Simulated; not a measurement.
Polymorphs of Ru₂Pt

These are results of DFT PBE, scalar-relativistic, plane waves, PAW, not measurements. Settings: cutoff 420 eV, Γ-centred meshes spaced at most about 0.3 Å⁻¹, and about 0.25 Å⁻¹ or finer for metals (2π included), Gaussian smearing. Cells run with spin keep no moment; the others have no spin polarisation.

Energies over the elements count from the elements' standard structures at the same level, with no fitted energy shifts.

All energies are static (0 K, no zero-point motion). The comparison covers the computed candidates alone. For metals, differences of a few meV/atom aren't resolved. These runs have no spin–orbit coupling, which can matter for Pt.

Invented guesses were relaxed alike, and ends that match in structure were merged. ΔE counts from the first row. Coordination counts all near atoms (those within 1.25 times the shortest distance at each site; a plus sign parts nearer from farther groups). The ends were matched against large subsets of the Crystallography Open Database and the Materials Project, so a missing match doesn't prove that a structure is unreported.

```csv
#,reached from,type and space group,atoms,Å³/atom,coordination,ΔE (meV/atom),gap on mesh (eV),in databases,checks
1,a cell proposed by chemical analogy,I4/mmm (No. 139),3,14.4,"Ru 12, Pt 12",0,0.00,no match,-
2,a cell proposed by chemical analogy,Immm (No. 71),3,14.4,"Ru 12, Pt 12",24,0.00,no match,-
3,WSe2 type (P6_3/mmc),P6_3/mmc (No. 194),6,14.4,"Ru 12, Pt 12",36,0.00,no match,-
4,CoBr2 type (P-3m1),P-3m1 (No. 164),3,14.4,"Ru 12, Pt 12",36,0.00,no match,no imaginary mode at Γ (other wave vectors untested)
5,a cell proposed by chemical analogy,Cmcm (No. 63),6,14.4,"Ru 12, Pt 12",41,0.00,no match,-
6,DyGa2 type (P6/mmm),P6/mmm (No. 191),3,14.7,"Ru 11, Pt 14",277,0.00,no match,-
7,MoSi2 (C11b) type (I4/mmm),"MoSi2 (C11b), I4/mmm (No. 139)",3,14.9,"Ru 10, Pt 10+4",341,0.00,no match,-
8,HfH2 type (I4/mmm),I4/mmm (No. 139),3,17.3,"Ru 6+4, Pt 8",861,0.00,no match,-
9,Li2Se type (Fm-3m),"fluorite, Fm-3m (No. 225)",3,17.3,"Ru 4+6, Pt 8",865,0.00,no match,-
10,Hg2Rh type (P4/mmm),P4/mmm (No. 123),3,17.9,"Ru 6+4, Pt 10",1013,0.00,no match,-
```

The lowest: Space group I4/mmm (No. 139), tetragonal, a = 2.722 Å, c = 11.660 Å. Around Ru lie 8 Ru at 2.60–2.72 Å and 4 Pt at 2.80 Å; Pt has 4 Pt at 2.72 Å and 8 Ru at 2.80 Å. Its energy over the elements is −0.01 eV/atom. The formation energy is too near zero to say whether this cell lies below the elements. An observed structure of this formula, if there is one, may be missing.

```cif
data_structure
_symmetry_space_group_name_H-M 'I4/mmm'
_symmetry_Int_Tables_number 139
_cell_length_a 2.7223
_cell_length_b 2.7223
_cell_length_c 11.6603
_cell_angle_alpha 90.000
_cell_angle_beta 90.000
_cell_angle_gamma 90.000
_cell_volume 86.41
loop_
_atom_site_label
_atom_site_type_symbol
_atom_site_symmetry_multiplicity
_atom_site_Wyckoff_symbol
_atom_site_fract_x
_atom_site_fract_y
_atom_site_fract_z
_atom_site_occupancy
Ru1 Ru 4 e 0.00000 0.00000 0.32504 1
Pt1 Pt 2 a 0.00000 0.00000 0.00000 1
```

The second: Space group Immm (No. 71), orthorhombic, a = 2.727 Å, b = 3.824 Å, c = 8.276 Å. Ru has 6 Ru at 2.65–2.73 Å, 5 Pt at 2.68–2.76 Å and 1 Ru at 2.91 Å; around Pt lie 10 Ru at 2.68–2.76 Å and 2 Pt at 2.73 Å. Counting all near atoms, the first and the second both have Ru 12, Pt 12. Shaken at random and relaxed again, row 4 came back. Cells without such a test can be saddle points. Some types were kept out of the candidates beforehand, so the set may lack a known form.
